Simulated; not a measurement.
# Sn started on an Al site and Sn started on an Al site in spinel ZnAl2O4, 56 atoms, charge 0

Wanted: geometry and frontier levels of the defect cell, compared across PBEsol and HSE06.

Program: an electronic-structure code, PAW, plane waves. These are calculated values, not measurements.

### Step 1. The starting cell

56 atoms (8 Zn, 2 Sn, 32 O, 14 Al); a = 8.091 Å, b = 8.091 Å, c = 8.091 Å, α = 90.00°, β = 90.00°, γ = 90.00°. All atoms were shaken off their sites by about 0.02 Å along each axis. Defect site 1: (0.500, 0.500, 0.500). Defect site 2: (0.500, 0.000, 0.000).

Steps to follow: (2) PBEsol relaxation at the single k point (¼, ¼, ¼), on 8 threads of AMD EPYC 7R13; (3) HSE06 single point at the single k point (¼, ¼, ¼), on 8 threads of AMD EPYC 7R13.

### Step 2. Relaxation of the positions (PBEsol)

in.yaml

```yaml
crystal:
  lattice:
    - [8.090807, 0.000000, 0.000000]
    - [0.000000, 8.090807, 0.000000]
    - [0.000000, 0.000000, 8.090807]
  atoms:
    - { symbol: Zn, position: [0.871989, 0.376694, 0.372925] }
    - { symbol: Zn, position: [0.371655, 0.871459, 0.375328] }
    - { symbol: Zn, position: [0.376348, 0.378878, 0.875191] }
    - { symbol: Zn, position: [0.119885, 0.123388, 0.125196] }
    - { symbol: Zn, position: [0.878719, 0.873821, 0.876925] }
    - { symbol: Zn, position: [0.627217, 0.625520, 0.123804] }
    - { symbol: Zn, position: [0.627111, 0.124995, 0.624443] }
    - { symbol: Zn, position: [0.122828, 0.627954, 0.630953] }
    - { symbol: Sn, position: [0.497759, 0.999395, 0.003759] }
    - { symbol: Sn, position: [0.501009, 0.500173, 0.499293] }
    - { symbol: O, position: [0.514818, 0.016283, 0.233298] }
    - { symbol: O, position: [0.734985, 0.232565, 0.233551] }
    - { symbol: O, position: [0.514030, 0.236450, 0.016848] }
    - { symbol: O, position: [0.737060, 0.010423, 0.012395] }
    - { symbol: O, position: [0.013095, 0.515375, 0.235089] }
    - { symbol: O, position: [0.231949, 0.737183, 0.236489] }
    - { symbol: O, position: [0.013671, 0.737296, 0.011676] }
    - { symbol: O, position: [0.239198, 0.515733, 0.014419] }
    - { symbol: O, position: [0.015375, 0.015185, 0.735950] }
    - { symbol: O, position: [0.238407, 0.237229, 0.735146] }
    - { symbol: O, position: [0.014424, 0.234010, 0.513094] }
    - { symbol: O, position: [0.241311, 0.013159, 0.514295] }
    - { symbol: O, position: [0.263789, 0.264537, 0.264235] }
    - { symbol: O, position: [0.486744, 0.484017, 0.260843] }
    - { symbol: O, position: [0.489609, 0.264895, 0.482233] }
    - { symbol: O, position: [0.264645, 0.485497, 0.487808] }
    - { symbol: O, position: [0.510190, 0.515182, 0.735211] }
    - { symbol: O, position: [0.734680, 0.739446, 0.734805] }
    - { symbol: O, position: [0.512107, 0.737851, 0.515479] }
    - { symbol: O, position: [0.734411, 0.512922, 0.514583] }
    - { symbol: O, position: [0.763782, 0.759935, 0.266322] }
    - { symbol: O, position: [0.987162, 0.984461, 0.262287] }
    - { symbol: O, position: [0.985659, 0.765157, 0.485592] }
    - { symbol: O, position: [0.768210, 0.991062, 0.486774] }
    - { symbol: O, position: [0.763225, 0.259714, 0.767082] }
    - { symbol: O, position: [0.984833, 0.478192, 0.764636] }
    - { symbol: O, position: [0.985231, 0.263980, 0.987434] }
    - { symbol: O, position: [0.767259, 0.482656, 0.989078] }
    - { symbol: O, position: [0.265960, 0.767991, 0.764210] }
    - { symbol: O, position: [0.481557, 0.984511, 0.767116] }
    - { symbol: O, position: [0.482732, 0.762499, 0.987940] }
    - { symbol: O, position: [0.257115, 0.985627, 0.985861] }
    - { symbol: Al, position: [0.745723, 0.250304, 0.004505] }
    - { symbol: Al, position: [0.748875, 0.999710, 0.249850] }
    - { symbol: Al, position: [0.997111, 0.500736, 0.000543] }
    - { symbol: Al, position: [0.253215, 0.747294, 0.002568] }
    - { symbol: Al, position: [0.000342, 0.998086, 0.501285] }
    - { symbol: Al, position: [0.252529, 0.252354, 0.503191] }
    - { symbol: Al, position: [0.252015, 0.498877, 0.250740] }
    - { symbol: Al, position: [0.496409, 0.251097, 0.252474] }
    - { symbol: Al, position: [0.748804, 0.751776, 0.499224] }
    - { symbol: Al, position: [0.253696, 0.994607, 0.752505] }
    - { symbol: Al, position: [0.751544, 0.502951, 0.751391] }
    - { symbol: Al, position: [0.999612, 0.750129, 0.251262] }
    - { symbol: Al, position: [0.998831, 0.249983, 0.748436] }
    - { symbol: Al, position: [0.500909, 0.749064, 0.750130] }
  symmetry: { detect: false }
kpoints:
  mp_grid: { grid: [1, 1, 1], shift: [0.25, 0.25, 0.25] }
hamiltonian:
  xc: pbesol
scf:
  occupations: { method: fermi_dirac, width: 0.01 }
relax:
  f_tol: 0.03
  max_steps: 80
  escape_saddle: false
  adjacent_minimum: "off"
output:
  forces: true
  eigenvalues: true
  populations: true
```

Launch:

```bash
dft run in.yaml --threads 8 --pin off --max-ram 13300MiB --runs-dir r --events-out ev --progress --plain
```

Output:

```text
Pseudopotentials: kind: paw
Functional definition: PBEsol
  exchange = pbesol_x
  correlation = pbesol_c
Crystal: 56 atoms, lattice volume = 529.634 Å³
Basis set: ecut = 420 eV, 10395 PW (Γ), exchange–correlation on 120×120×120 points (8 copies of the dense FFT grid, shifted against one another)
Bands: 235, of which v1, the nominal top of the filled ones, is band 179 counted from 1 (178 counted from 0)
Symmetry: 1 space group operations
k-points: 1
Non-local potential: Zn, projectors of the file, l = 0: 2, l = 1: 2, l = 2: 3, l = 3: 1
Non-local potential: Sn, projectors of the file, l = 0: 2, l = 1: 2, l = 2: 2, l = 3: 2
Non-local potential: O, projectors of the file, l = 0: 2, l = 1: 2, l = 2: 1
Non-local potential: Al, projectors of the file, l = 0: 2, l = 1: 2, l = 2: 1
PAW form: soft (Blöchl's): semilocal exchange-correlation on the pseudo side does not see the compensation charge
PAW frozen core: Zn, regenerated for the run's functional, and the local potential with it (the file was generated under x = pbe(κ = 0.804, μ = 0.2195149727645171), c = pbe(β = 0.06672455060314922))
PAW frozen core: Sn, regenerated for the run's functional, and the local potential with it (the file was generated under x = pbe(κ = 0.804, μ = 0.2195149727645171), c = pbe(β = 0.06672455060314922))
PAW frozen core: O, regenerated for the run's functional, and the local potential with it (the file was generated under x = pbe(κ = 0.804, μ = 0.2195149727645171), c = pbe(β = 0.06672455060314922))
PAW frozen core: Al, regenerated for the run's functional, and the local potential with it (the file was generated under x = pbe(κ = 0.804, μ = 0.2195149727645171), c = pbe(β = 0.06672455060314922))
PAW one-centre angular grid: Zn, 590 points (default); XC on 64 Gauss nodes
PAW one-centre angular grid: Sn, 590 points (default); XC on 64 Gauss nodes
PAW one-centre angular grid: O, 110 points (default); XC on 64 Gauss nodes
PAW one-centre angular grid: Al, 110 points (default); XC on 64 Gauss nodes
Initial density: superposition of atomic densities (neutral atoms: chi_scale 0, normalization atom), corrected by the library's trained network
Initial wavefunctions: pseudopotential atomic-orbital guess
Functional: x = pbesol(κ = 0.804, μ = 0.12345679012345678), c = pbesol(β = 0.046)
SCF iter   1: F=—  HF=-63489.108013 eV  |F-HF|=—  |Δ(HF+E_count)|=         —  Δρ=1.63e-2  dr2=1.28e0  ethr=1.77e-3  ⟨swp⟩=7.0  Hψ=1093  notcnv=0  defer=19
preconditioner: auto → Resta (q_TF=auto, 2.556 Å⁻¹)  ε∞=4.5  [insulator: Δε(μ)=1.427 eV  Ē_g=16.387 eV  σ=0.010 eV  W_gap=1.00  n_scr=146 (ndim 8)  ℏωp=30.5 eV  f_vac=0.000  D(μ)=0.00/eV (n_scr^D=0)  ε∞_Penn≈4.5]
SCF iter   2: F=—  HF=-63488.738920 eV  |F-HF|=—  |Δ(HF+E_count)|=   3.69e-1  Δρ=3.37e-3  dr2=6.00e-2  ethr=3.56e-4  ⟨swp⟩=3.0  Hψ=445  notcnv=0  defer=49
SCF iter   3: F=—  HF=-63488.729104 eV  |F-HF|=—  |Δ(HF+E_count)|=   9.82e-3  Δρ=1.74e-3  dr2=1.82e-2  ethr=1.68e-5  ⟨swp⟩=3.0  Hψ=365  notcnv=0  defer=49
SCF iter   4: F=—  HF=-63488.728528 eV  |F-HF|=—  |Δ(HF+E_count)|=   5.76e-4  Δρ=5.91e-4  dr2=1.33e-3  ethr=5.08e-6  ⟨swp⟩=2.0  Hψ=330  notcnv=0  defer=49
SCF iter   5: F=—  HF=-63488.728256 eV  |F-HF|=—  |Δ(HF+E_count)|=   2.72e-4  Δρ=1.95e-4  dr2=1.75e-4  ethr=3.71e-7  ⟨swp⟩=2.0  Hψ=354  notcnv=0  defer=49
SCF iter   6: F=—  HF=-63488.728282 eV  |F-HF|=—  |Δ(HF+E_count)|=   2.56e-5  Δρ=1.18e-4  dr2=5.15e-5  ethr=4.88e-8  ⟨swp⟩=2.0  Hψ=322  notcnv=0  defer=49
SCF iter   7: F=-63488.728274 eV  HF=-63488.728273 eV  |F-HF|=1.18e-6  |Δ(HF+E_count)|=   9.31e-6  Δρ=3.05e-5  dr2=3.07e-6  ethr=6.28e-9  ⟨swp⟩=15.0  Hψ=1514  notcnv=0
SCF 1 converged in 7 iterations: F = -63488.728274 eV  dr2 = 3.07e-6
relax step   1: F+E_penalty+E_count = -63488.72827389 eV  Δ(F+E_penalty+E_count) = +0.000e0 eV  max|allowed force component| = 4.909e0 eV/Å  Δτ_max = 0.0000 Å  (7 SCF iters, dr2 threshold 2.25e-5 eV, accepted)
[... from here on, the SCF cycles and remarks between the steps are left out ...]
relax step   2: F+E_penalty+E_count = -63491.74472314 eV  Δ(F+E_penalty+E_count) = -3.016e0 eV  max|allowed force component| = 1.823e0 eV/Å  Δτ_max = 0.1097 Å  (6 SCF iters, dr2 threshold 1.00e-4 eV, accepted)
relax step   3: F+E_penalty+E_count = -63492.69969704 eV  Δ(F+E_penalty+E_count) = -9.550e-1 eV  max|allowed force component| = 4.023e-1 eV/Å  Δτ_max = 0.1009 Å  (6 SCF iters, dr2 threshold 1.00e-4 eV, accepted)
relax step   4: F+E_penalty+E_count = -63492.28445634 eV  Δ(F+E_penalty+E_count) = +4.152e-1 eV  max|allowed force component| = 1.074e0 eV/Å  Δτ_max = 0.1637 Å  (7 SCF iters, dr2 threshold 1.01e-5 eV, rejected (line search))
relax step   5: F+E_penalty+E_count = -63492.78539795 eV  Δ(F+E_penalty+E_count) = -8.570e-2 eV  max|allowed force component| = 5.969e-2 eV/Å  Δτ_max = 0.0439 Å  (9 SCF iters, accepted)
relax step   6: F+E_penalty+E_count = -63492.84176621 eV  Δ(F+E_penalty+E_count) = -5.637e-2 eV  max|allowed force component| = 3.786e-1 eV/Å  Δτ_max = 0.0526 Å  (9 SCF iters, accepted)
relax step   7: F+E_penalty+E_count = -63493.08018194 eV  Δ(F+E_penalty+E_count) = -2.384e-1 eV  max|allowed force component| = 6.748e-1 eV/Å  Δτ_max = 0.1500 Å  (7 SCF iters, dr2 threshold 8.96e-6 eV, accepted)
relax step   8: F+E_penalty+E_count = -63493.03103246 eV  Δ(F+E_penalty+E_count) = +4.915e-2 eV  max|allowed force component| = 4.273e-1 eV/Å  Δτ_max = 0.0993 Å  (6 SCF iters, dr2 threshold 1.00e-4 eV, rejected (line search))
relax step   9: F+E_penalty+E_count = -63493.11170964 eV  Δ(F+E_penalty+E_count) = -3.153e-2 eV  max|allowed force component| = 2.527e-1 eV/Å  Δτ_max = 0.0496 Å  (9 SCF iters, accepted)
relax step  10: F+E_penalty+E_count = -63493.15723522 eV  Δ(F+E_penalty+E_count) = -4.553e-2 eV  max|allowed force component| = 1.145e-1 eV/Å  Δτ_max = 0.0360 Å  (6 SCF iters, dr2 threshold 8.95e-6 eV, accepted)
relax step  11: F+E_penalty+E_count = -63493.16153778 eV  Δ(F+E_penalty+E_count) = -4.303e-3 eV  max|allowed force component| = 3.793e-2 eV/Å  Δτ_max = 0.0080 Å  (6 SCF iters, dr2 threshold 1.84e-6 eV, accepted)
relax step  12: F+E_penalty+E_count = -63493.16201542 eV  Δ(F+E_penalty+E_count) = -4.776e-4 eV  max|allowed force component| = 2.433e-2 eV/Å  Δτ_max = 0.0026 Å  (6 SCF iters, accepted)
SCF converged after 6 iterations
Free energy (F): -63493.162015 eV
Harris-Foulkes:  -63493.162015 eV  (|F-HF|=2.02e-8)
Internal energy: -63493.162015 eV  (E = F + TS)
E sigma→0 (E₀):  -63493.162015 eV
Fermi energy:    12.283470 eV
--- Per-component energies (eV) ---
  E_band       = 568.756132
  E_kinetic    = 7518.456296
  E_local      = -25740.952960  (includes V_loc(G=0)·N_el)
  E_nonlocal   = 6589.287967
  E_hartree    = 10718.022103
  E_xc         = -4773.359151
  E_vxc        = -4077.702811  (∫ρ·V_xc dr)
  E_paw        = -33757.194088  (= ΣΔE_a)
  E_vpaw       = -5156.456893  (= ΣTr[D̂ρ^β])
  E_aug_tail   = 0.076987  (compensation charges beyond the density's cutoff)
  E_ewald      = -24055.844849
  E_core_change = 8.345678  (= ΣΔE_core)
  E_smearing   = -0.000000  (= −TS)
  E_closure    = 0.000000  (closes the sum)
  Σ components = -63493.162015   (vs F -63493.162015, Δ=0.00e0)
--- Forces (eV/Å), atoms counted from 1 ---
  atom   1  Zn    -0.00384745    -0.00635620    -0.00622949
  atom   2  Zn    -0.00295105    -0.00719643    -0.00369349
  atom   3  Zn    -0.00109655    -0.00280103    -0.00893826
  atom   4  Zn    -0.00321984    -0.00268788    -0.00566271
  atom   5  Zn     0.00236068     0.00388677     0.00424706
  atom   6  Zn    -0.00586110    -0.00177193    -0.00281413
  atom   7  Zn    -0.00493911    -0.00433285    -0.00168362
  atom   8  Zn     0.00325987    -0.00114543    -0.00249957
  atom   9  Sn    -0.00692059    -0.01241717    -0.01640173
  atom  10  Sn    -0.02432694    -0.01551407    -0.01489353
  atom  11  O      0.00315999     0.00703246     0.00980202
  atom  12  O      0.00796421    -0.00060260     0.00016162
  atom  13  O      0.00302938     0.00616490     0.00697537
  atom  14  O      0.01097661     0.00223471     0.00257574
  atom  15  O      0.00430339     0.00190676    -0.00040504
  atom  16  O     -0.00106034     0.00148029     0.00167732
  atom  17  O      0.00270604     0.00142546    -0.00091885
  atom  18  O     -0.00176836     0.00077915     0.00651053
  atom  19  O      0.00318503    -0.00071746     0.00150542
  atom  20  O     -0.00201840     0.00116926     0.00092917
  atom  21  O      0.00414344    -0.00028830     0.00214568
  atom  22  O     -0.00175701     0.00480644     0.00149455
  atom  23  O      0.01027466     0.00497604     0.00485120
  atom  24  O      0.00355676    -0.00260639     0.01685224
  atom  25  O      0.00253744     0.01567700    -0.00433962
  atom  26  O      0.00167182    -0.00583797    -0.00554490
  atom  27  O      0.00384982    -0.00126264     0.00600708
  atom  28  O     -0.00155438    -0.00659577    -0.00768513
  atom  29  O      0.00413699     0.00379525    -0.00134949
  atom  30  O     -0.00265103     0.00036381    -0.00020593
  atom  31  O      0.00275560     0.00092713     0.00381548
  atom  32  O     -0.00197760     0.00003180     0.00129396
  atom  33  O     -0.00585612    -0.00214646     0.00161587
  atom  34  O      0.00296990    -0.00106852    -0.00255913
  atom  35  O      0.00253485     0.00403339     0.00111535
  atom  36  O     -0.00555628     0.00099931    -0.00179666
  atom  37  O     -0.00123794    -0.00060550     0.00169331
  atom  38  O      0.00468763    -0.00291380    -0.00052523
  atom  39  O     -0.00395947     0.00199250     0.00267683
  atom  40  O     -0.00206271    -0.00312925     0.00297081
  atom  41  O     -0.00269910     0.00209616    -0.00275808
  atom  42  O     -0.01116947    -0.00170152    -0.00131203
  atom  43  Al    -0.00368546     0.00310162     0.00009483
  atom  44  Al     0.00007147     0.00140212     0.00104214
  atom  45  Al    -0.00077825    -0.00157641     0.00189997
  atom  46  Al     0.00723274     0.00124859    -0.00492447
  atom  47  Al     0.00048598     0.00189088    -0.00348922
  atom  48  Al     0.00305873     0.00379709     0.00012826
  atom  49  Al     0.00204218    -0.00196365     0.00215340
  atom  50  Al    -0.01484234     0.00102048     0.00229616
  atom  51  Al     0.00410499     0.00693821    -0.00108477
  atom  52  Al     0.00589651    -0.00441158     0.00129675
  atom  53  Al     0.00484456    -0.00067434     0.00531246
  atom  54  Al     0.00024364    -0.00122512    -0.00058849
  atom  55  Al     0.00019400    -0.00104889    -0.00135534
  atom  56  Al     0.00555198     0.00942912     0.00858173
  max |Σ_I F_I| component: 6.34e-5 eV/Å
--- Band table (eV) ---
  k-point 0: bands = [... 167 lower levels ..., "7.5714", "7.6352", "7.6368", "7.6935", "7.7022", "7.7578", "7.8338", "7.9781", "8.0444", "8.0877", "8.1063", "11.5259", "13.0411", "13.8164", "13.9611", "14.1910", "14.5546", "14.9688", "15.0522", "15.4512", "15.5182", "15.5414", "15.7154", "16.1434", ... 44 higher levels ...]
--- Relaxed structure (12 steps of the walk, 10 accepted, 0 SCFs on fresh bases) ---
  F+E_penalty+E_count = -63493.16201542 eV   max|allowed force component| = 2.433e-2 eV/Å
  atoms:
    - { symbol: Zn, position: [0.8801146221814413, 0.3782149672466725, 0.3788125979605636] }
    - { symbol: Zn, position: [0.3702429462658155, 0.8708234423650526, 0.3779876284773498] }
[... 6 atoms left out ...]
    - { symbol: Sn, position: [0.499875472959229, 1.0001037658587608, 0.0005654605874818324] }
    - { symbol: Sn, position: [0.49869143292373724, 0.5000152476243469, 0.5015796279087852] }
    - { symbol: O, position: [0.5193193418930528, 0.012392355232958216, 0.24709739569478664] }
    - { symbol: O, position: [0.7356683226486744, 0.2396484930855775, 0.24032103678650715] }
    - { symbol: O, position: [0.5193230996394234, 0.24668494446485012, 0.013140942392943574] }
[... 9 atoms left out ...]
    - { symbol: O, position: [0.2600722369124458, 0.2548990418945201, 0.25540600067405284] }
    - { symbol: O, position: [0.47124989252365396, 0.4759328424252673, 0.22548595227408455] }
    - { symbol: O, position: [0.47100404505482757, 0.2239425949432697, 0.476297472533528] }
[... 17 atoms left out ...]
    - { symbol: Al, position: [0.7567265858263504, 0.2578029097421816, 0.004496605635040673] }
[... 5 atoms left out ...]
    - { symbol: Al, position: [0.24097655659564512, 0.49258347095578653, 0.24188745693888902] }
    - { symbol: Al, position: [0.4971633382751177, 0.2496945288538938, 0.2503209288960078] }
[... 6 atoms left out; the next input holds them all, rounded ...]
--- Löwdin populations: 56 sites ---
  site symbol       q [e]
     0     Zn     10.4969
     1     Zn     10.4986
     2     Zn     10.4989
     3     Zn     10.4834
     4     Zn     10.4833
     5     Zn     10.4983
     6     Zn     10.4986
     7     Zn     10.4975
     8     Sn     12.3125
     9     Sn     12.9912
    10      O      6.8575
    11      O      6.8790
    12      O      6.8574
    13      O      6.8703
    14      O      6.8870
    15      O      6.8833
    16      O      6.8916
    17      O      6.8899
    18      O      6.8916
    19      O      6.8832
    20      O      6.8870
    21      O      6.8899
    22      O      6.8951
    23      O      6.8960
    24      O      6.8964
    25      O      6.8977
    26      O      6.8970
    27      O      6.8951
    28      O      6.8966
    29      O      6.8960
    30      O      6.8836
    31      O      6.8915
    32      O      6.8871
    33      O      6.8900
    34      O      6.8835
    35      O      6.8870
    36      O      6.8915
    37      O      6.8900
    38      O      6.8788
    39      O      6.8573
    40      O      6.8575
    41      O      6.8703
    42     Al      1.8192
    43     Al      1.8191
    44     Al      1.8145
    45     Al      1.8192
    46     Al      1.8145
    47     Al      1.8317
    48     Al      1.8314
    49     Al      1.8481
    50     Al      1.8309
    51     Al      1.8192
    52     Al      1.8312
    53     Al      1.8113
    54     Al      1.8114
    55     Al      1.8489
  spilling = 0.008058 (of n_electrons = 358.000000)
```

Run time: 52 s. Hardware: 8 threads of AMD EPYC 7R13, shared host; peak memory 1.2 GiB.

Step by step:

```csv
accepted step,energy change (eV),largest force component (eV/Å),SCF cycles
1,0.000,4.909,7
2,-3.016,1.823,6
3,-3.971,0.402,6
4,-4.057,0.060,9
5,-4.113,0.379,9
6,-4.352,0.675,7
7,-4.383,0.253,9
8,-4.429,0.115,6
9,-4.433,0.038,6
10,-4.434,0.024,6
```

Largest shifts, less the median shift:

```csv
atom,shift (Å),dx,dy,dz
O26,0.406,-0.360,-0.124,-0.140
O30,0.382,0.337,0.132,0.122
O27,0.379,0.149,0.075,0.340
O25,0.367,-0.154,-0.329,-0.048
O29,0.343,0.132,0.308,0.074
O24,0.320,-0.129,-0.063,-0.286
O14,0.161,0.123,0.080,0.067
Al48,0.156,-0.098,-0.089,-0.082
```

Neighbours of the placed atom Sn10, before and after:

```csv
atom,before (Å),after (Å),own shift (Å)
O29,1.930,2.251,0.343
O27,1.914,2.252,0.380
O24,1.937,2.253,0.319
O25,1.911,2.254,0.367
O30,1.895,2.271,0.385
O26,1.918,2.277,0.404
Al56,2.859,2.859,0.021
Al50,2.837,2.870,0.022
```

Spacing of the frontier levels at the single k point (¼, ¼, ¼): 1.52 eV (11.526 to 13.041 eV).

(Part 1 of 2 ends here.)
